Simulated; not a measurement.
# Calculated with an electronic-structure code: LaZn₄, settings compared

The input file (plane waves):

```yaml
crystal:
  lattice:
    - [3.24323679, 4.99816834, 0.04072686]
    - [3.32795813, -5.05025609, -0.08861692]
    - [0.04624387, -0.07678753, -6.02183401]
  atoms:
    - { symbol: La, position: [0.725638, 0.278234, 0.730025] }
    - { symbol: La, position: [0.256735, 0.728162, 0.261929] }
    - { symbol: Zn, position: [0.155858, 0.847203, 0.739968] }
    - { symbol: Zn, position: [0.843768, 0.14995, 0.23881] }
    - { symbol: Zn, position: [0.398942, 0.614821, 0.753455] }
    - { symbol: Zn, position: [0.609734, 0.386069, 0.247718] }
    - { symbol: Zn, position: [0.219558, 0.209038, 0.003868] }
    - { symbol: Zn, position: [0.786668, 0.786533, 0.50003] }
    - { symbol: Zn, position: [0.780602, 0.799697, 0.983214] }
    - { symbol: Zn, position: [0.205575, 0.204346, 0.491891] }
kpoints:
  mp_grid: { grid: [4, 3, 3], shift: [0.5, 0.0, 0.0] }
magnetization:
  spin_polarized: false
scf:
  occupations: { method: fermi_dirac }
hamiltonian:
  pseudopotentials: { kind: paw }
  xc: r2scan
basis:
  ecutwfc: 500
output:
  forces: true
  stress: true
  eigenvalues: true
  write_density: true
  write_potential: true
  elf: true
  volumetric_format: npy
```

Launch command:

```bash
dft run input.yaml --threads 1 --pin off --max-ram 2560MiB --backend cpu --events-out ev --progress --plain --runs-dir out
```

Origin of the cell: a known structure type with other elements, at an estimated volume, so it need not be a known compound.

The smearing width isn't typed, so it takes its default of 0.1 eV.

Output of this run (shortened):

```
Pseudopotentials: kind: paw
Pseudopotential: La, paw, valence charge 11, recommended cutoff 500 eV (meta_gga), La.paw
Pseudopotential: Zn, paw, valence charge 12, recommended cutoff 500 eV (meta_gga), Zn.paw
Functional definition: r2SCAN
  exchange = r2scan_x(k0 = k0, k1 = k1, a1 = a1)
  correlation = r2scan_c
Crystal: 10 atoms, lattice volume = 198.755 Å³
Basis set: ecut = 500 eV, 5023 PW (Γ), exchange–correlation on 180×180×180 points (64 copies of the dense FFT grid, shifted against one another)
Bands: 71, of which v1, the nominal top of the filled ones, is band 59 counted from 1 (58 counted from 0)
Symmetry: 1 space group operations
Space group: P1 (ITA 1), of the structure as read, at distance tolerance 5.8e-5 Å
[… 7 lines left out …]
Initial density: superposition of atomic densities (neutral atoms: chi_scale 0, normalization atom), corrected by the library's trained network
Functional: x = r2scan, c = r2scan; τ floored in thin density (d = 2e-4 eV/Å³)
SCF iter   1: F=—  HF=-39138.203005 eV  Δρ=1.79e-2  dr2=5.66e-1  dr2_τ=1.28e-2
SCF iter   2: F=—  HF=-39138.214946 eV  Δρ=3.92e-3  dr2=8.55e-2  dr2_τ=2.09e-3
SCF iter   3: F=—  HF=-39138.189097 eV  Δρ=3.93e-3  dr2=6.69e-2  dr2_τ=3.09e-4
SCF iter   4: F=—  HF=-39138.175988 eV  Δρ=1.13e-3  dr2=7.92e-3  dr2_τ=3.90e-5
SCF iter   5: F=—  HF=-39138.175691 eV  Δρ=7.31e-4  dr2=1.25e-3  dr2_τ=7.47e-6
SCF iter   6: F=—  HF=-39138.175409 eV  Δρ=3.39e-4  dr2=2.18e-4  dr2_τ=1.92e-6
SCF iter   7: F=—  HF=-39138.175368 eV  Δρ=8.11e-5  dr2=1.23e-5  dr2_τ=1.92e-7
SCF iter   8: F=—  HF=-39138.175343 eV  Δρ=3.09e-5  dr2=2.27e-6  dr2_τ=2.80e-8
SCF iter   9: F=—  HF=-39138.175345 eV  Δρ=2.65e-5  dr2=9.32e-7  dr2_τ=8.30e-9
SCF iter  10: F=—  HF=-39138.175345 eV  Δρ=7.33e-6  dr2=1.31e-7  dr2_τ=1.11e-9
SCF iter  11: F=-39138.175345 eV  HF=-39138.175345 eV  Δρ=4.97e-6  dr2=4.38e-8  dr2_τ=4.79e-10
SCF 1 converged in 11 iterations: F = -39138.175345 eV  dr2 = 4.38e-8
SCF converged after 11 iterations
Free energy (F): -39138.175345 eV
Harris-Foulkes:  -39138.175345 eV  (|F-HF|=3.88e-8)
Internal energy: -39138.005672 eV  (E = F + TS)
E sigma→0 (E₀):  -39138.090508 eV
Entropy (-TS):   -0.169673 eV (-16.967 meV/atom)
Fermi energy:    10.349838 eV
--- Per-component energies (eV) ---
  E_band       = 226.444315
  E_kinetic    = 1425.882416
  E_local      = -14654.980927  (includes V_loc(G=0)·N_el)
  E_nonlocal   = 5082.857914
  E_hartree    = 6212.222339
  E_xc         = -1262.242355
  E_vxc        = -761.207030  (∫ρ·V_xc dr)
  E_paw        = -25630.669162  (= ΣΔE_a)
  E_vpaw       = -3333.224439  (= ΣTr[D̂ρ^β])
  E_aug_tail   = -0.000419  (compensation charges beyond the density's cutoff)
  E_vtau       = 42.697169  (kinetic-family band-sum trace: ∫τ·v_τ [+ j·A + Jᵃ·Aᵃ] dr)
  E_ewald      = -10309.751552
  E_core_change = -1.323925  (= ΣΔE_core)
  E_smearing   = -0.169673  (= −TS)
  Σ components = -39138.175345   (vs F -39138.175345, Δ=0.00e0)
--- Forces (eV/Å), atoms counted from 1 ---
  atom   1  La     0.014540     0.208996    -0.444309
[… 4 lines left out …]
  atom   6  Zn     0.171479    -0.764444     0.241325
  atom   7  Zn    -0.060679    -0.141116     0.188820
  atom   8  Zn    -0.076627    -0.157432     0.112985
  atom   9  Zn     0.055201     0.243496    -0.196514
  atom  10  Zn     0.228951    -0.105351     0.023290
  max |Σ_I F_I| component: 6.96e-5 eV/Å
--- Stress (GPa, compression-positive) ---
       -3.724886       1.012975       0.523291
        1.012975       0.241462      -0.759883
        0.523291      -0.759883      -0.281845
  P = ⅓ Tr σ = -1.2551 GPa (-12.551 kbar)
```

The same input was run again with these changes:

1. `scf.mixing.algorithm` default → anderson; `scf.mixing.beta` default → 0.2; `basis.xc_grid` default → 3
2. `scf.mixing.algorithm` default → broyden; `scf.mixing.beta` default → 0.5; `scf.mixing.ndim` default → 16; `basis.xc_grid` default → 4
3. `accuracy` default → low
4. `hamiltonian.xc` r2scan → lda

| run | end | SCF iterations | P (GPa) | max force component (eV/Å) | moment (μB) | ΔE(σ→0) (meV/atom) |
| --- | --- | --- | --- | --- | --- | --- |
| base | converged | 11 | -1.26 | 0.764 | – | 0 |
| 1 | converged | 16 | -1.26 | 0.764 | – | 0.12 |
| 2 | converged | 12 | -1.26 | 0.764 | – | 0.00 |
| 3 | converged | 11 | -1.26 | 0.764 | – | 0.12 |
| 4 | converged | 9 | -5.96 | 0.682 | – | – |

Energies are compared only where functional, datasets, charge and starting cell are the same.

Caveats of the base run: no spin-orbit coupling, though heavy elements are present; the k mesh is coarse if the cell is a metal.

The base run ran for 32 s on 1 thread of AMD EPYC 9R45 96-Core Processor (Zen 5), with other jobs on the host, peak memory 0.97 GiB, from the program's own first density.
